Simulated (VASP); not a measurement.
Input of a VASP 6.6.1 run:

Contents of INCAR:

```
PREC = Accurate
ENCUT = 300
EDIFF = 1E-6
ISMEAR = 0
SIGMA = 0.01
LREAL = False
LASPH = True
NELM = 80
ALGO = Fast
ISIF = 2
LWAVE = False
LCHARG = False
GGA = PE
IBRION = 2
NSW = 40
EDIFFG = -0.005
```

File KPOINTS:

```
Automatic mesh
0
Gamma
  1 1 1
```

POSCAR

```
H
1.0
    9.0000000000      0.0000000000      0.0000000000
    0.0000000000      9.6000000000      0.0000000000
    0.0000000000      0.0000000000     10.2000000000
H
2
Direct
    0.5000000000      0.5000000000      0.5362745100
    0.5000000000      0.5000000000      0.4637254900
```

Potentials or basis: VASP PAW PBE potentials, release 64 (H).

The run is started by

```bash
$ cat potpaw_PBE.64/H/POTCAR > POTCAR
$ mpirun -np 1 vasp_gam > vasp.out
```

**Question.** Estimate the gap between the frontier levels.

**Answer.** 10.09 eV.

**Question.** Estimate the energy gained by relaxing.

**Answer.** 1.0 meV/atom.

Step by step:
```csv
step,energy change (eV),largest force (eV/Å),pressure (GPa)
1,0.0000,0.3664,-0.05
2,0.0078,0.7597,-0.10
3,-0.0019,0.0017,-0.06
```

Caveat: the cutoff is under 1.25 times the usual one of these potentials, so pressure, stress and relaxed cells hold a basis-set (Pulay) error. PBE gaps usually lie below the measured ones, often by a third to a half.

Run time: the PBE relaxation behind this (2 atoms in its input) took 25 s on one MPI rank of Intel Xeon Platinum 8488C (Sapphire Rapids). The host was shared with other jobs, which can slow a run.
